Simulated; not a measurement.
The calculation used an electronic-structure code, DFT PBE, scalar-relativistic, plane waves, PAW. All cells share a 420 eV cutoff and Γ-centred k meshes spaced at most about 0.3 Å⁻¹ (about 0.25 or finer for metals, 2π included). No spin polarisation in the final relaxations.

All energies are static (0 K, no zero-point motion). All come from trial cells, and lower structures may exist.

Problem. Order these relaxed structures of Si3C2 by energy, lowest first, with the energy over the lowest of them.
1.

```xyz
5
Lattice="2.7380 0.0000 0.0000 0.0000 2.8157 0.0000 0.0000 0.0000 6.9048" Properties=species:S:1:pos:R:3 pbc="T T T"
Si    0.0000    1.4079    1.9671
Si    0.0000    1.4079    6.4230
Si    0.0000    0.0000    4.1700
C     1.3690    0.0000    6.0047
C     1.3690    1.4079    3.3371
```

2.

```xyz
5
Lattice="3.0993 0.0000 0.0000 -1.5497 2.6841 0.0000 0.0000 0.0000 8.0270" Properties=species:S:1:pos:R:3 pbc="T T T"
Si    1.5497    0.8947    2.5565
Si    0.0000    1.7894    5.4704
Si    0.0000    0.0000    0.0000
C     1.5497    0.8947    5.3515
C     0.0000    1.7894    2.6755
```

3.

```xyz
5
Lattice="4.7722 0.0000 0.0000 -2.3861 4.1328 0.0000 0.0000 0.0000 2.7633" Properties=species:S:1:pos:R:3 pbc="T T T"
Si    1.7171    0.0000    0.0000
Si   -0.8585    1.4870    0.0000
Si    1.5275    2.6458    0.0000
C     0.0000    2.7552    1.3816
C     2.3861    1.3776    1.3816
```

4.

```xyz
5
Lattice="6.6519 0.0000 0.0000 -3.3259 5.7607 0.0000 0.0000 0.0000 2.3764" Properties=species:S:1:pos:R:3 pbc="T T T"
Si    3.3259    0.0000    1.1882
Si   -1.6630    2.8803    1.1882
Si    1.6630    2.8803    1.1882
C     0.0000    3.8405    1.1882
C     3.3259    1.9202    1.1882
```

Solution. 2 (0 meV/atom), 1 (251 meV/atom), 3 (394 meV/atom), 4 (821 meV/atom). Forms: 2 P-3m1; 1 Pmm2; 3 P-62m; 4 P6/mmm. Counting C atoms around Si (those within 1.25 times the shortest such distance or 1.15 times the sum of covalent radii; the shortest distance is added where it exceeds 1.18 times the sum of covalent radii; a slash parts the counts of unlike sites): cell 2 has Si 3/6 from 3.2 Å; cell 1 has Si 2/4/6; cell 3 has Si 4; cell 4 has Si 2. Cell 1 holds Si–Si pairs (shortest 2.45 Å); cell 4 holds Si–Si chains (shortest 2.38 Å) (bonds between like non-metal atoms; other contacts aren't counted). Even the lowest lies +0.58 eV/atom against the elements.

Weakly bound directions are ill-defined at this level, which has no dispersion term (P-3m1), and this can change margins and order among such cells. Cells relaxed within their symmetry can be saddle points. Some structure types and database cells were kept out of the candidates from the start, so a known form may be missing.

Cost: 4 of the runs behind this (PBE cell relaxation; inputs of 5 atoms) needed 51 s to 5.4 min of wall time each, on one thread of Arm Neoverse N1. Launch command: `dft run input.yaml --threads 1 --pin off --max-ram 2560MiB --backend cpu --events-out ev --progress --plain --runs-dir out`. The hosts were shared with other jobs. The program was a development build.
